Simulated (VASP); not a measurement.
Input of a VASP 6.6.1 run:

INCAR

```
ALGO = Fast
DIPOL = 0.5 0.5 0.364
EDIFF = 1E-7
ENCUT = 520
GGA = PE
IDIPOL = 3
ISIF = 2
ISMEAR = 0
IVDW = 12
LASPH = T
LCHARG = T
LDIPOL = T
LELF = T
LREAL = F
LVACPOTAV = T
LVHAR = T
LWAVE = F
NBANDS = 16
NELM = 100
PREC = Accurate
SIGMA = 0.05
```

File KPOINTS:

```
k-points
0
Gamma
  9 9 1
```

POSCAR

```
AlP
1.0
    3.9268567194      0.0000000000      0.0000000000
   -1.9634283597      3.4007576761      0.0000000000
    0.0000000000      0.0000000000     17.5035401917
Al P
2 2
Direct
    0.3333333333      0.6666666667      0.2570908485
    0.8333333333      1.0000000000      0.4699554940
    0.6666666667      0.3333333333      0.2431950028
    0.5000000000      1.3333333333      0.4839696393
```

Potentials or basis: VASP PAW PBE potentials, release 64 (Al, P).

The run is started by

```bash
$ cat potpaw_PBE.64/Al/POTCAR potpaw_PBE.64/P/POTCAR > POTCAR
$ mpirun -np 1 vasp_std > vasp.out
```

Task: What does it give for the band gap on the k mesh?

Result: 1.43 eV, indirect (least direct gap 1.58 eV).

Task: Estimate the dispersion energy per atom.

Result: -0.172 eV.

Task: What does it give for the ionisation potential of the upper face?

Result: 5.40 eV.

Forces in eV/Å, atoms in the order of the input:
```
Al  -0.026 -0.016  0.001
Al   0.026  0.016  0.000
P    0.131 -0.011 -0.001
P   -0.131  0.011  0.000
```

PBE gaps usually lie below the measured ones, often by a third to a half.

The PBE+D3(BJ) single point behind this (4 atoms in its input) needed 5.7 min (wall time) on one MPI rank of Intel Xeon Platinum 8259CL (Skylake/Cascade Lake). The host was shared, so the time is rough.
